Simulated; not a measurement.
## Is this CoSi₃Ru₂ structure a true minimum?

The structure comes from a generated guess, relaxed at this level; another structure or a mixture of phases may lie lower.

All numbers below come from DFT PBE, scalar-relativistic, plane waves, PAW. Settings: cutoff 420 eV, Γ-centred mesh 12×12×6 on the computed 6-atom cell, Gaussian smearing of 0.10 eV; collinear spin from starting moments 0.2 0.0 0.0 0.0 0.0 0.0 μB.

The cell below (6 atoms, space group P4/mmm (No. 123)) is relaxed within its symmetry.

```cif
data_structure
_symmetry_space_group_name_H-M 'P 1'
_symmetry_Int_Tables_number 1
_cell_length_a 2.9168
_cell_length_b 2.9168
_cell_length_c 8.4969
_cell_angle_alpha 90.000
_cell_angle_beta 90.000
_cell_angle_gamma 90.000
_cell_volume 72.29
loop_
_atom_site_label
_atom_site_type_symbol
_atom_site_fract_x
_atom_site_fract_y
_atom_site_fract_z
_atom_site_occupancy
Co1 Co 0.00000 0.00000 0.00000 1
Si1 Si 0.50000 0.50000 0.84697 1
Si2 Si 0.50000 0.50000 0.15303 1
Si3 Si 0.50000 0.50000 0.50000 1
Ru1 Ru 0.00000 0.00000 0.67387 1
Ru2 Ru 0.00000 0.00000 0.32613 1
```

For the test a repeat of it with 12 atoms (edges 2.92, 5.83, 8.50 Å) was strained at random (σ = 1.5 % a component), the atoms were moved at random (σ = 0.05 Å), and all was relaxed again on a coarse 8×4×4 mesh (in the run’s order of axes) with 0.20 eV smearing, with no symmetry imposed.

Question: Does it come back?

Answer: It returns, within 1 meV/atom of the unmoved cell on that mesh and with the same symmetry when read at 0.1 Å. So it is stable against the distortions that fit this cell and that this random move excites. Modes that don't fit the cell aren't tested.

Wall times, where recorded: PBE single point (12 atoms), 26 s; PBE cell relaxation (2 runs, 6 to 12 atoms), 4.6 to 8.3 min each. They ran on one thread of Intel Xeon at 2.7 GHz. Launch command: `dft run input.yaml --threads 1 --pin off --max-ram 2560MiB --backend cpu --events-out ev --progress --plain --runs-dir out`. This isn't a like-for-like benchmark. The hosts were shared, and the program was a development build.
